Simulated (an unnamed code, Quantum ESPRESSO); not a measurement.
# Work function of Y(0001), 4 layers, one monolayer of B on top sites, part 2 of 6

How much energy does it take to lift an electron out of Y(0001), 4 layers, one monolayer of B on top sites, and how far do the settings matter?

Quantum ESPRESSO 7.5; plane-wave DFT, PBE, GBRV ultrasoft pseudopotentials; geometry and cross-check by the unnamed code with PAW datasets.

So far. Step 2 (Geometry from the unnamed code): The relaxation lowers the energy by 26 meV an atom. Held were the atoms numbered 1 and 2; the forces quoted are those on the free ones.

**3. Self-consistent run**

A dipole correction (tefield, dipfield, eamp = 0) lets each face keep its own vacuum level; its ramp sits in the vacuum at emaxpos, and symmetry is switched off.

Level of this step: plane-wave DFT, PBE, GBRV ultrasoft pseudopotentials (Quantum ESPRESSO 7.5).

Contents of scf.in:

```
&control
  prefix = 'scf'
  outdir = './out'
  pseudo_dir = './pseudo'
  calculation = 'scf'
  tprnfor = .true.
  tefield = .true.
  dipfield = .true.
/
&system
  ibrav = 0
  nat = 5
  ntyp = 2
  ecutwfc = 40
  ecutrho = 200
  occupations = 'smearing'
  smearing = 'mv'
  degauss = 0.02
  edir = 3
  emaxpos = 0.97
  eopreg = 0.04
  eamp = 0.0
/
&electrons
  conv_thr = 1e-07
  mixing_beta = 0.4
  electron_maxstep = 120
  mixing_mode = 'local-TF'
/
ATOMIC_SPECIES
  Y   88.9058  y_pbe_v1.4.uspp.F.UPF
  B   10.8100  b_pbe_v1.4.uspp.F.UPF
CELL_PARAMETERS angstrom
  3.64999999999238 0.00000000000000 0.00000000000000
  1.82499999999619 3.16099272380660 0.00000000000000
  0.00000000000000 0.00000000000000 27.60122500000000
ATOMIC_POSITIONS crystal
  Y   0.666666666667 0.666666666667 0.300711290900
  Y   0.000000000000 0.000000000000 0.404586209500
  Y   0.666666666667 0.666666666667 0.508985783527
  Y   0.000000000000 0.000000000000 0.610170584600
  B   0.000000000000 0.000000000000 0.699450612530
K_POINTS automatic
  6 6 1 0 0 0
```

The run is started by

```
> OMP_NUM_THREADS=1 mpirun -n 2 pw.x -nk 2 -in scf.in > scf.out
```

The log of the run:

```text
Program PWSCF v.7.5 starts
[citation notice left out]

     Parallel version (MPI & OpenMP), running on       2 processor cores
     Number of MPI processes:                 2
     Threads/MPI process:                     1

     MPI processes distributed on     1 nodes
[...]
Current dimensions of program PWSCF are:
     Max number of different atomic species (ntypx) = 10
     Max number of k-points (npk) =  40000
     Max angular momentum in pseudopotentials (lmaxx) =  4
     Presently no symmetry can be used with electric field

     K-points division:     npool     =       2
     Subspace diagonalization in iterative solution of the eigenvalue problem:
     a serial algorithm will be used

     G-vector sticks info
     --------------------
     sticks:   dense  smooth     PW     G-vecs:    dense   smooth      PW
     Sum         649     517    163               102583    73219   12987

     Using Slab Decomposition

     bravais-lattice index     =            0
     lattice parameter (alat)  =       6.8975  a.u.
     unit-cell volume          =    2149.0243 (a.u.)^3
     number of atoms/cell      =            5
     number of atomic types    =            2
     number of electrons       =        47.00
     number of Kohn-Sham states=           29
     kinetic-energy cutoff     =      40.0000  Ry
     charge density cutoff     =     200.0000  Ry
     scf convergence threshold =      1.0E-07
     mixing beta               =       0.4000
     number of iterations used =            8  local-TF  mixing
     Exchange-correlation=  SLA  PW   PBX  PBC
                           (   1   4   3   4   0   0   0)

     celldm(1)=   6.897500  celldm(2)=   0.000000  celldm(3)=   0.000000
     celldm(4)=   0.000000  celldm(5)=   0.000000  celldm(6)=   0.000000

     crystal axes: (cart. coord. in units of alat)
               a(1) = (   1.000000   0.000000   0.000000 )
               a(2) = (   0.500000   0.866025   0.000000 )
               a(3) = (   0.000000   0.000000   7.561979 )

     reciprocal axes: (cart. coord. in units 2 pi/alat)
               b(1) = (  1.000000 -0.577350  0.000000 )
               b(2) = (  0.000000  1.154701  0.000000 )
               b(3) = (  0.000000  0.000000  0.132241 )

     PseudoPot. # 1 for Y  read from file:
     ./pseudo/y_pbe_v1.4.uspp.F.UPF
     Pseudo is Ultrasoft + core correction, Zval = 11.0
     Generated by new atomic code, or converted to UPF format
     Using radial grid of  885 points,  6 beta functions with:
                l(1) =   0
                l(2) =   0
                l(3) =   1
                l(4) =   1
                l(5) =   2
                l(6) =   2
     Q(r) pseudized with  8 coefficients,  rinner =    1.200   1.200   1.200
                                                       1.200   1.200

     PseudoPot. # 2 for B  read from file:
     ./pseudo/b_pbe_v1.4.uspp.F.UPF
     Pseudo is Ultrasoft + core correction, Zval =  3.0
     Generated by new atomic code, or converted to UPF format
     Using radial grid of  781 points,  4 beta functions with:
                l(1) =   0
                l(2) =   0
                l(3) =   1
                l(4) =   1
     Q(r) pseudized with  8 coefficients,  rinner =    1.100   1.100   1.100

     atomic species   valence    mass     pseudopotential
     Y                11.00    88.90580     Y ( 1.00)
     B                 3.00    10.81000     B ( 1.00)

     No symmetry found

   Cartesian axes

     site n.     atom                  positions (alat units)
         1        Y      tau(   1) = (   1.0000000   0.5773503   2.2739726  )
         2        Y      tau(   2) = (   0.0000000   0.0000000   3.0594726  )
         3        Y      tau(   3) = (   1.0000000   0.5773503   3.8489400  )
         4        Y      tau(   4) = (   0.0000000   0.0000000   4.6140974  )
         5        B      tau(   5) = (   0.0000000   0.0000000   5.2892312  )

     number of k points=    20  Marzari-Vanderbilt smearing, width (Ry)=  0.0200
                       cart. coord. in units 2pi/alat
        k(    1) = (   0.0000000   0.0000000   0.0000000), wk =   0.0555556
        k(    2) = (   0.0000000   0.1924501   0.0000000), wk =   0.1111111
        k(    3) = (   0.0000000   0.3849002   0.0000000), wk =   0.1111111
        k(    4) = (   0.0000000  -0.5773503   0.0000000), wk =   0.0555556
        k(    5) = (   0.1666667  -0.0962250   0.0000000), wk =   0.1111111
        k(    6) = (   0.1666667   0.0962250   0.0000000), wk =   0.1111111
        k(    7) = (   0.1666667   0.2886751   0.0000000), wk =   0.1111111
        k(    8) = (   0.1666667  -0.6735753   0.0000000), wk =   0.1111111
        k(    9) = (   0.1666667  -0.4811252   0.0000000), wk =   0.1111111
        k(   10) = (   0.1666667  -0.2886751   0.0000000), wk =   0.1111111
[...]
k(   20) = (  -0.5000000  -0.2886751   0.0000000), wk =   0.0555556

     Dense  grid:   102583 G-vectors     FFT dimensions: (  32,  32, 240)

     Smooth grid:    73219 G-vectors     FFT dimensions: (  27,  27, 216)

     Initial potential from superposition of free atoms

     starting charge      46.9818, renormalised to      47.0000

     negative rho (up, down):  3.574E-04 0.000E+00

     Adding external electric field

     Computed dipole along edir(3) :
        Dipole               -0.0111 Ry au,         -0.0283 Debye
        Dipole field         -0.0001 Ry au,

        Potential amp.        0.0065 Ry
        Total length         50.0724 bohr

     Starting wfcs are   56 randomized atomic wfcs

     Self-consistent Calculation

     iteration #  1     ecut=    40.00 Ry     beta= 0.40
     Davidson diagonalization with overlap
     ethr =  1.00E-02,  avg # of iterations =  2.0

     negative rho (up, down):  1.096E-06 0.000E+00

     Adding external electric field

     Computed dipole along edir(3) :
        Dipole               -0.0275 Ry au,         -0.0700 Debye
        Dipole field         -0.0002 Ry au,

        Potential amp.        0.0161 Ry
        Total length         50.0724 bohr

     total energy              =    -377.27085691 Ry
     estimated scf accuracy    <       2.01789536 Ry

     iteration #  2     ecut=    40.00 Ry     beta= 0.40
[...]
negative rho (up, down):  1.772E-04 0.000E+00

[...]
Dipole               -0.2594 Ry au,         -0.6593 Debye
[...]
total energy              =    -377.25251533 Ry
     estimated scf accuracy    <       0.02096597 Ry

     iteration # 14     ecut=    40.00 Ry     beta= 0.40
[...]
Dipole               -0.2448 Ry au,         -0.6223 Debye
[...]
total energy              =    -377.25235839 Ry
     estimated scf accuracy    <       0.01829643 Ry

[...]
iteration # 17     ecut=    40.00 Ry     beta= 0.40
[...]
negative rho (up, down):  1.595E-04 0.000E+00

[...]
Dipole               -0.2193 Ry au,         -0.5575 Debye
[...]
total energy              =    -377.25244410 Ry
     estimated scf accuracy    <       0.00072119 Ry

     iteration # 18     ecut=    40.00 Ry     beta= 0.40
[...]
negative rho (up, down):  9.547E-05 0.000E+00

[...]
Dipole               -0.2189 Ry au,         -0.5564 Debye
[...]
total energy              =    -377.25245357 Ry
     estimated scf accuracy    <       0.00001537 Ry

     iteration # 19     ecut=    40.00 Ry     beta= 0.40
[...]
negative rho (up, down):  8.434E-05 0.000E+00

[...]
Dipole               -0.2182 Ry au,         -0.5547 Debye
[...]
total energy              =    -377.25245915 Ry
     estimated scf accuracy    <       0.00008226 Ry

     iteration # 20     ecut=    40.00 Ry     beta= 0.40
[...]
negative rho (up, down):  1.304E-04 0.000E+00

[...]
Dipole               -0.2177 Ry au,         -0.5532 Debye
[...]
total energy              =    -377.25246173 Ry
     estimated scf accuracy    <       0.00011479 Ry

     iteration # 21     ecut=    40.00 Ry     beta= 0.40
[...]
negative rho (up, down):  1.445E-04 0.000E+00

[...]
Dipole               -0.2182 Ry au,         -0.5546 Debye
[...]
total energy              =    -377.25246170 Ry
     estimated scf accuracy    <       0.00005022 Ry

     iteration # 22     ecut=    40.00 Ry     beta= 0.40
[...]
negative rho (up, down):  2.247E-04 0.000E+00

[...]
Dipole               -0.2196 Ry au,         -0.5583 Debye
[...]
total energy              =    -377.25246177 Ry
     estimated scf accuracy    <       0.00000117 Ry

     iteration # 23     ecut=    40.00 Ry     beta= 0.40
[...]
negative rho (up, down):  2.324E-04 0.000E+00

[...]
Dipole               -0.2196 Ry au,         -0.5581 Debye
[...]
total energy              =    -377.25246192 Ry
     estimated scf accuracy    <       0.00000060 Ry

     iteration # 24     ecut=    40.00 Ry     beta= 0.40
[...]
negative rho (up, down):  2.514E-04 0.000E+00

[...]
Dipole               -0.2177 Ry au,         -0.5534 Debye
[...]
End of self-consistent calculation

          k = 0.0000 0.0000 0.0000 (  9063 PWs)   bands (ev):

   -41.3208 -40.7825 -40.7402 -40.6774 -21.3973 -21.0902 -21.0901 -20.9750
   -20.7453 -20.5875 -20.5875 -20.5500 -20.5500 -20.5360 -20.5016 -20.5016
    -4.1511  -2.4691  -1.7047  -0.7410  -0.0481   1.6577   1.9916   2.6542
     3.1083   3.4119   3.4121   3.5421   3.5422

          k = 0.0000 0.1925 0.0000 (  9124 PWs)   bands (ev):

   -41.3123 -40.7724 -40.7316 -40.6705 -21.3796 -21.1848 -21.1116 -20.9470
   -20.7656 -20.6689 -20.6448 -20.6137 -20.5783 -20.5724 -20.5289 -20.5170
    -3.8835  -1.9276  -1.1970  -0.2489   0.4633   1.7569   1.9778   2.2732
     2.6483   2.7593   2.9732   3.1607   3.5879

          k = 0.0000 0.3849 0.0000 (  9184 PWs)   bands (ev):

   -41.2952 -40.7521 -40.7143 -40.6569 -21.3677 -21.3433 -21.1541 -20.9287
   -20.8927 -20.8123 -20.7606 -20.6646 -20.6407 -20.6158 -20.5614 -20.5494
    -3.2271  -0.6471  -0.1337   0.5376   1.0451   1.3935   1.5869   1.8227
     1.9944   2.2172   2.4309   3.0040   3.3146

          k = 0.0000-0.5774 0.0000 (  9186 PWs)   bands (ev):

   -41.2867 -40.7419 -40.7056 -40.6501 -21.4519 -21.3322 -21.1751 -20.9752
   -20.9715 -20.8871 -20.7475 -20.6895 -20.6467 -20.6370 -20.5906 -20.5662
    -2.7732   0.1637   0.3160   0.5811   0.6962   0.9058   1.3770   1.7096
     1.7846   2.3867   2.5732   3.1752   3.3163

          k = 0.1667-0.0962 0.0000 (  9124 PWs)   bands (ev):

   -41.3123 -40.7724 -40.7316 -40.6705 -21.3796 -21.1848 -21.1116 -20.9470
   -20.7656 -20.6689 -20.6449 -20.6137 -20.5783 -20.5724 -20.5289 -20.5169
    -3.8835  -1.9276  -1.1970  -0.2489   0.4633   1.7569   1.9778   2.2732
     2.6483   2.7593   2.9732   3.1607   3.5875

          k = 0.1667 0.0962 0.0000 (  9124 PWs)   bands (ev):

   -41.3123 -40.7724 -40.7316 -40.6705 -21.3796 -21.1848 -21.1116 -20.9470
   -20.7656 -20.6689 -20.6449 -20.6137 -20.5783 -20.5724 -20.5289 -20.5169
    -3.8835  -1.9276  -1.1970  -0.2489   0.4633   1.7569   1.9778   2.2732
     2.6483   2.7593   2.9732   3.1607   3.5880

[...]
the Fermi energy is     1.8471 ev

!    total energy              =    -377.25246182 Ry
     estimated scf accuracy    <       0.00000009 Ry
     smearing contrib. (-TS)   =      -0.00370080 Ry
     internal energy E=F+TS    =    -377.24876102 Ry

     The total energy is F=E-TS. E is the sum of the following terms:
     one-electron contribution =   -1910.93039786 Ry
     hartree contribution      =     954.74598555 Ry
     xc contribution           =    -111.72704720 Ry
     ewald contribution        =     690.66242131 Ry
     electric field correction =       0.00027717 Ry

     convergence has been achieved in  24 iterations

     negative rho (up, down):  2.514E-04 0.000E+00

     Forces acting on atoms (cartesian axes, Ry/au):

     atom    1 type  1   force =     0.00000157   -0.00000610    0.00617990
     atom    2 type  1   force =    -0.00000055    0.00000333   -0.00526442
     atom    3 type  1   force =    -0.00000296    0.00000180   -0.00046178
     atom    4 type  1   force =     0.00000310   -0.00000061    0.00103325
     atom    5 type  2   force =    -0.00000115    0.00000158   -0.00148695

     Total force =     0.008331     Total SCF correction =     0.001281
     SCF correction compared to forces is large: reduce conv_thr to get better values

[...]
=------------------------------------------------------------------------------=
   JOB DONE.
=------------------------------------------------------------------------------=
[key lines of the parts left out:]
Dipole field         -0.0013 Ry au,
```

Numbers from this step:

- free energy: -5132.7812 eV
- Fermi energy: 1.847 eV
- dipole along the normal: -0.1152 e·Å

Routines nest. By routine:

```csv
routine,calls
PWSCF,1
electrons,1
c_bands,24
cegterg,240
h_psi,802
fftw,37452
vloc_psi,802
sum_band,24
mix_rho,24
ffts,2258
calbec,1082
newd,25
h_psi:calbec,802
add_vuspsi,802
```

The run needed 24 iterations to bring the estimated error under 1e-07 Ry; the largest force on any atom, held or free, is 0.16 eV/Å.

**4. Electrostatic potential**

plot_num = 11 writes the bare and Hartree potential. It leaves out exchange and correlation, which fade slowly, so it flattens close to the surface.

Contents of pot.in:

```
&inputpp
  prefix = 'scf'
  outdir = './out'
  filplot = 'pot.dat'
  plot_num = 11
/
```

The run is started by

```
> OMP_NUM_THREADS=1 mpirun -n 2 pp.x -in pot.in > pot.out
```

The log of the run:

```text
[banner, memory and clock lines left out]
Program POST-PROC v.7.5 starts

          URL

     ./out/scf.save/

     IMPORTANT: XC functional enforced from input :
     Exchange-correlation= PBE
                           (   1   4   3   4   0   0   0)
     Any further DFT definition will be discarded
     Please, verify this is what you really want

     negative rho (up, down):  2.514E-04 0.000E+00

     Adding external electric field

     Computed dipole along edir(3) :
        Dipole               -0.2177 Ry au,         -0.5534 Debye
        Dipole field         -0.0013 Ry au,

        Potential amp.        0.1275 Ry
        Total length         50.0724 bohr

     Calling punch_plot, plot_num =  11

     Adding external electric field

     Computed dipole along edir(3) :
        Dipole               -0.2177 Ry au,         -0.5534 Debye
        Dipole field         -0.0013 Ry au,

        Potential amp.        0.1275 Ry
        Total length         50.0724 bohr

     Writing data to file  pot.dat
     Message from routine chdens:
     namelist plot not found or invalid, exiting
```

Read from the output:

```
work function of the upper face                                       : 5.106 eV
slope of the potential above                                          : 6.44e-5 eV/Å
upper vacuum line continued to the top atoms, over the Fermi level    : 5.106 eV
work function of the lower face                                       : 3.298 eV
slope of the potential below                                          : -0.001808 eV/Å
lower vacuum line continued to the bottom atoms, over the Fermi level : 3.288 eV
```

The potential energy, planar mean oscillates, so the rows of the table below give means over windows of 2.93 Å about each position, cut where the curve ends. Its maxima inside the range that stand out by 2 % of the span (Å: eV): 9.8: 0.961, 12.7: 0.782, 15.4: 0.576, 18.4: 2.59, 25.0: 5.11. Its minima: 8.3: -20.4, 11.2: -20.0, 14.0: -19.9, 16.8: -20.0, 19.3: -3.22.

Electrostatic potential energy of an electron, with the sawtooth; zero at the Fermi level. The potential energy, planar mean by z; means over each step:

```csv
z (Å),"potential energy, planar mean (eV)"
1.47,3.32
4.40,3.24
7.33,-5.95
10.26,-7.36
13.19,-7.33
16.12,-7.57
19.05,0.541
21.98,5.02
24.91,5.11
```

Electrostatic potential energy in the ca plane at fractional y = 0.000, with atoms of Y and B within 0.2 Å of it. With pseudopotentials it is smooth inside the atoms' cores, unlike the true potential.

Ten even steps from '0' (-105 eV) to '9' (5 eV), each cell a mean:
```
97200389999999998400178974479999999999999999
98644789999999998743689987899999999999999999
99888899999999999888899999999999999999999999
99999999998889999999999999999999999999999999
99999999998889999999999999999999999999999999
99999999998889999999999999999999999999999999
99988999999999999988999999999999999999999999
98766899999999999866789998899999999999999999
97401589999999998510379985689999999999999999
86100289999999998300068863379999999999999999
```
Columns run along c (16.0 Å, from fractional 0.36 to 0.94 of the cell; values clipped at the 3rd and 97th percentile), rows up along a (3.6 Å). Atoms in or near the plane, at fractional coordinates: Y at (0.40, 0.00), Y at (0.61, 0.00), B at (0.70, 0.00).

The vacuum is flat to 1.8 meV/Å, so its level is well defined. Inside the slab the curve depends on the local part of the pseudopotentials; only the vacuum level has a meaning of its own.

**5. Macroscopic average**

average.x takes the planar mean and smooths it over a window of one repeat.

Contents of avg.in:

```
1
pot.dat
1.0
385
3
5.4179865288
```

The run is started by

```
> OMP_NUM_THREADS=1 average.x < avg.in > avg.out
```

The log of the run:

```text
[banner, memory and clock lines left out]
Program AVERAGE v.7.5 starts

          URL

     Reading header from file  pot.dat
     Reading data from file  pot.dat
     Output written to file avg.dat

[...]
```

The potential energy (planar mean) oscillates, so the rows of the table below give means over windows of 2.94 Å about each position, cut where the curve ends. Its maxima inside the range that stand out by 2 % of the span (Å: eV): 9.8: 0.974, 12.6: 0.796, 15.4: 0.578, 18.4: 2.60, 26.5: 5.11. Its minima: 8.3: -20.4, 11.2: -20.0, 14.1: -20.0, 16.8: -20.1, 19.3: -3.21.

Electrostatic potential energy of an electron, with the sawtooth; zero at the Fermi level; window 2.8671 Å. Table of potential energy by z; means over each step:

```csv
z (Å),planar mean (eV),running mean (eV)
1.47,3.32,3.45
4.41,3.24,3.13
7.35,-6.08,-4.38
10.29,-7.34,-7.36
13.23,-7.32,-7.34
16.17,-7.49,-7.46
19.11,0.733,-0.571
22.05,5.03,4.75
24.99,5.11,5.06
```

Where the running mean is not flat inside, average.x's window, rounded to the grid, doesn't match the spacings there.

[end of part 2 of 6]

[Logs are printed without paths, hosts, clocks, repeated set-up lines and the standing remarks that a program may print on its own settings, such as how far it seeks lower states.]

[Hosts, paths, dates, database ids (printed as entryN), source tags and the programs' standing remarks are cut or masked in the printed files.]

[Maps of the electrostatic potential energy from the unnamed code leave out the sawtooth potential of an applied field or a dipole correction, so their vacuum need not be flat; planar profiles and work functions include it.]
